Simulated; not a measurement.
Method: DFT PBE, scalar-relativistic, plane waves, PAW. Settings: cutoff 420 eV, Γ-centred meshes spaced at most about 0.3 Å⁻¹, and about 0.25 Å⁻¹ or finer for metals (2π included), Gaussian smearing. No spin polarisation.

Each guess is relaxed in cell and atoms at zero pressure, on a coarse mesh first where it starts far from rest and then on a converged one. The steps can't lower the symmetry of the start, but it can rise. Energies are static (0 K, no zero-point motion).

Two unrelaxed guesses for As₂S:

A.

```cif
data_structure
_symmetry_space_group_name_H-M 'P6_3/mmc'
_symmetry_Int_Tables_number 194
_cell_length_a 4.8009
_cell_length_b 4.8009
_cell_length_c 5.8501
_cell_angle_alpha 90.000
_cell_angle_beta 90.000
_cell_angle_gamma 120.000
_cell_volume 116.77
loop_
_atom_site_label
_atom_site_type_symbol
_atom_site_symmetry_multiplicity
_atom_site_Wyckoff_symbol
_atom_site_fract_x
_atom_site_fract_y
_atom_site_fract_z
_atom_site_occupancy
As1 As 2 c 0.33333 0.66667 0.25000 1
As2 As 2 a 0.00000 0.00000 0.00000 1
S1 S 2 d 0.33333 0.66667 0.75000 1
```

B.

```cif
data_structure
_symmetry_space_group_name_H-M 'P6/mmm'
_symmetry_Int_Tables_number 191
_cell_length_a 4.1187
_cell_length_b 4.1187
_cell_length_c 4.4582
_cell_angle_alpha 90.000
_cell_angle_beta 90.000
_cell_angle_gamma 120.000
_cell_volume 65.50
loop_
_atom_site_label
_atom_site_type_symbol
_atom_site_symmetry_multiplicity
_atom_site_Wyckoff_symbol
_atom_site_fract_x
_atom_site_fract_y
_atom_site_fract_z
_atom_site_occupancy
As1 As 2 d 0.33333 0.66667 0.50000 1
S1 S 1 a 0.00000 0.00000 0.00000 1
```

Question: Which guess leads to the lower structure, and by how much?

Answer: B ends lower, by 43 meV/atom. A: P6_3/mmc at 19.5 Å³/atom → P6_3/mmc at 18.5 Å³/atom; B: P6/mmm at 21.8 Å³/atom → P6/mmm at 18.8 Å³/atom. Counting S atoms around As (those within 1.25 times the shortest such distance or 1.15 times the sum of covalent radii; the shortest distance is added where it is long for a bond; a slash parts the counts of unlike sites), the end of A has As 5 from 2.7 Å/6 from 3.1 Å and the end of B has As 6 from 3.1 Å. The end of B holds As–As nets (shortest 2.60 Å); in the end of A the shortest As–As distance is 2.66 Å, near bonding range too. End of A. Conventional cell: a = 4.908 Å, c = 5.323 Å. As on a site of symmetry -6m2 has 2 S at 2.66 Å, 3 S at 2.83 Å and 6 As at 3.13 Å; As on a site of symmetry -3m is surrounded by 2 As at 2.66 Å, 6 As at 3.13 Å and 6 S at 3.13 Å; S has 2 As at 2.66 Å, 3 As at 2.83 Å and 6 As at 3.13 Å. End of B. Conventional cell: a = 4.506 Å, c = 3.200 Å. As has 3 As at 2.60 Å, 6 S at 3.05 Å and 2 As at 3.20 Å; S has 12 As at 3.05 Å and 2 S at 3.20 Å.

Ends held by symmetry can be saddle points. Neither end is the lowest form computed: that has space group P2_1 (No. 4) and lies 0.45 eV/atom below the better end. Even the lowest of the cells shown lies +0.52 eV/atom against the elements. Some types were kept out of the candidates beforehand, so the set may lack a known form.
